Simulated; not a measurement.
# ScAl₂: phonons across the zone

Theory: DFT PBE, scalar-relativistic, plane waves, PAW. Cutoff 420 eV, 8×8×8 k-points (Γ-centred), Fermi-Dirac smearing of 0.15 eV. No spin polarisation. Phonons by linear response, acoustic sum rule imposed.

Relaxed structure:
```xyz
6
Lattice="0.0000 3.7948 3.7948 3.7948 0.0000 3.7948 3.7948 3.7948 0.0000" Properties=species:S:1:pos:R:3 pbc="T T T"
Sc    0.0000    0.0000    0.0000
Sc    1.8974    1.8974    1.8974
Al    4.7435    4.7435    4.7435
Al    4.7435    2.8461    2.8461
Al    2.8461    2.8461    4.7435
Al    2.8461    4.7435    2.8461
```

The cell was found from a structure generator's guess, not taken from experiment. In a metal, frequencies and elastic constants depend on the k mesh and the smearing, soft modes and shear constants most. The q mesh is coarse, so values between its points are rough.

Force constants from linear response on a 2×2×2 q mesh.

Question: Is the structure dynamically stable on the q mesh?

Answer: Yes, on this mesh: no mode is imaginary.

Question: Give the frequencies (cm⁻¹) at the zone-boundary points of high symmetry (interpolated where a point lies off the q mesh).

Answer:
| point | q | frequencies |
| --- | --- | --- |
| X | 0.500 0.000 0.500 | 142 142 159 159 178 178 187 187 216 216 244 244 252 252 300 300 395 395 |
| U | 0.625 0.250 0.625 | 147 155 162 172 175 179 188 191 204 205 224 239 251 261 304 308 382 406 |
| K | 0.375 0.375 0.750 | 147 155 162 172 175 179 188 191 204 205 224 239 251 261 304 308 382 406 |
| L | 0.500 0.500 0.500 | 137 137 149 149 154 190 195 197 197 228 228 238 238 240 325 325 343 430 |
| W | 0.500 0.250 0.750 | 162 162 169 169 174 174 186 186 198 198 237 237 255 255 305 305 394 394 |

Timing: the PBE phonon run behind this took 3.7 min on one thread of Intel Xeon 6975P-C (Granite Rapids), with a peak memory of 1.5 GiB. Launch command: `dft run input.yaml --threads 1 --pin off --max-ram 2560MiB --backend cpu --events-out ev --progress --plain --runs-dir out`. The host was shared, and the program was a development build.
